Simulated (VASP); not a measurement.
# Pb: electric field gradients with PBE

Crystal: Pb.

```xyz
1
Lattice="3.2559 0.0000 0.0000 0.0000 3.2559 0.0000 0.0000 0.0000 3.2559" Properties=species:S:1:pos:R:3 pbc="T T T"
Pb    0.0000    0.0000    0.0000
```

This isn't the form of Pb at room conditions, which is fcc.

```yaml
Program: VASP 6.6.1
Task: electric field gradients
Functional: PBE
Potentials_or_basis: VASP PAW PBE potentials, release 64 (Pb_d)
Cutoff: 520 eV
k_mesh: 11 × 11 × 11
Occupations: fermi-dirac, width 0.08 eV
Spin: no spin polarisation
Dipole_correction: no
Further_INCAR_settings: ALGO = Normal; EDIFF = 1e-08; NBANDS = 13
```

```json
{
  "Pressure": "-0.1 GPa",
  "Band gap on the k mesh": "none (metal or under the smearing width)"
}
```

Levels at points of the mesh, in eV from the Fermi level:
| k point | band 5 | band 6 | band 7 | band 8 | band 9 | band 10 |
| --- | --- | --- | --- | --- | --- | --- |
| (0.00, 0.00, 0.00) | -16.59 | -11.02 | 4.89 | 4.89 | 4.89 | 7.71 |

Electric field gradients, principal values (V/Å²):
| atom | Vxx | Vyy | Vzz |
| --- | --- | --- | --- |
| 1 Pb | 0.000 | 0.000 | 0.000 |

Wall time 13 s on 1 thread of AMD EPYC 7R13 Processor (Zen 3) (shared host), peak memory 0.12 GiB.

Spin-orbit coupling is left out, which matters for the levels of Pb.
